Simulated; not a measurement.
## Elastic constants of HgGe$_{3}$: input and output

Computed with an electronic-structure code, DFT PBE, scalar-relativistic, plane waves, PAW.

It can be run as:
```bash
dft run input.yaml --threads 1 --pin off --backend cpu --events-out ev --progress --plain --runs-dir out  # memory cap (--max-ram) not shown
```

Input (bare energies are in eV):
```yaml
crystal:
  lattice:
    - [4.3807422002, 0.0, 0.0]
    - [0.0, 4.3807422002, 0.0]
    - [0.0, 0.0, 4.3807422002]
  atoms:
    - { symbol: Ge, position: [0.0, 0.5, 0.5] }
    - { symbol: Ge, position: [0.5, 0.0, 0.5] }
    - { symbol: Ge, position: [0.5, 0.5, 0.0] }
    - { symbol: Hg, position: [0.0, 0.0, 0.0] }
basis:
  ecutwfc: 420
kpoints:
  mp_grid: { grid: [10, 10, 10] }
hamiltonian:
  xc: pbe
scf:
  occupations: { method: fermi_dirac, width: 0.15 }
output:
  forces: true
  stress: true
  eigenvalues: true
elastic:
  mode: clamped_ion
  amplitude: 0.005
```

From the output:
```
--- Elastic constants: 2 strain directions × 4 members + reference (group order 48) ---
  dense FFT box of the reference and of every strained cell: 30×30×30
  strains applied: 11, 23; error gains: componentwise 1.00 (the most a stress slope's error grows in a printed constant), spectral 1.73 (1 for all six strains in a standard setting)
  C = ∂σ_k/∂η_j (tension-positive GPa; Voigt order 11 22 33 23 13 12):
        44.358     67.391     67.391     -0.000     -0.000     -0.000
        67.391     44.358     67.391     -0.000     -0.000     -0.000
        67.391     67.391     44.358     -0.000     -0.000     -0.000
        -0.000     -0.000      0.000      6.240      0.000     -0.000
         0.000      0.000     -0.000     -0.000      6.240     -0.000
        -0.000      0.000      0.000      0.000      0.000      6.240
  reference stress σ⁰ (GPa):      0.000      0.000      0.000     -0.000     -0.000     -0.000
  C* (energy form; C + prestress term) asymmetry max|C*_kj − C*_jk| = 5.684e-14 GPa — a small one proves nothing (zero by symmetry where the batch's group is 432, −43m or m−3m); a large one is finite-difference/SCF noise where every solve ...
  moduli (Voigt/Reuss/Hill, GPa): K = 59.71/59.71/59.71   G = -0.86/16.28/7.71   E = 22.17   ν = 0.438
  mechanically stable: NO (min eigenvalue of sym C = -23.03 GPa)
  strain η (Voigt 11):  stress-route row diagonal C_11 = 44.36 GPa, energy-path curvature d²(F+E_count+ΔE)/dδ²/Ω₀ = 44.33 GPa
    cells at ±δ against ±2δ: C11 44.44 and 44.67 GPa, apart by 0.35 % of the column's largest entry
         δ    σ_11 (GPa) F (eV) n_scf n_hpsi n_pw
    -1.000e-2      -0.4456      -26697.0890058      11  110366   1654
    -5.000e-3      -0.2217      -26697.0898823       7   82392   1655
     5.000e-3       0.2226      -26697.0898823       7   83796   1671
     1.000e-2       0.4477      -26697.0890037      10  103302   1687
  strain η (Voigt 23):  stress-route row diagonal C_44 = 6.24 GPa, energy-path curvature d²(F+E_count+ΔE)/dδ²/Ω₀ = 6.15 GPa
    cells at ±δ against ±2δ: C44 6.27 and 6.38 GPa, apart by 1.67 % of the column's largest entry
         δ    σ_23 (GPa) F (eV) n_scf n_hpsi n_pw
    -1.000e-2      -0.0638      -26697.0900081      10  144047   1665
    -5.000e-3      -0.0314      -26697.0901333       6  128465   1661
     5.000e-3       0.0314      -26697.0901333       6  124551   1661
     1.000e-2       0.0638      -26697.0900081       9  135513   1665
```

The cell was built by swapping an element in a database structure (itself possibly hypothetical) and relaxing; it need not be the stable form of this composition. In a metal, frequencies and elastic constants depend on the k mesh and the smearing, soft modes and shear constants most. Spin–orbit coupling is left out, which can shift energies with elements as heavy as these.

As the tensor has a negative eigenvalue, the Reuss and Hill moduli of a polycrystal, and E and ν formed from them, have no physical meaning here.

Every atom sits on an inversion centre, so no strain shifts the atoms against each other, and clamped-ion and relaxed constants are the same.

Timing: the PBE elastic-constant run behind this (4 atoms in its input) took 2 min (wall time) on one thread (processor not recorded). The program was a development build.
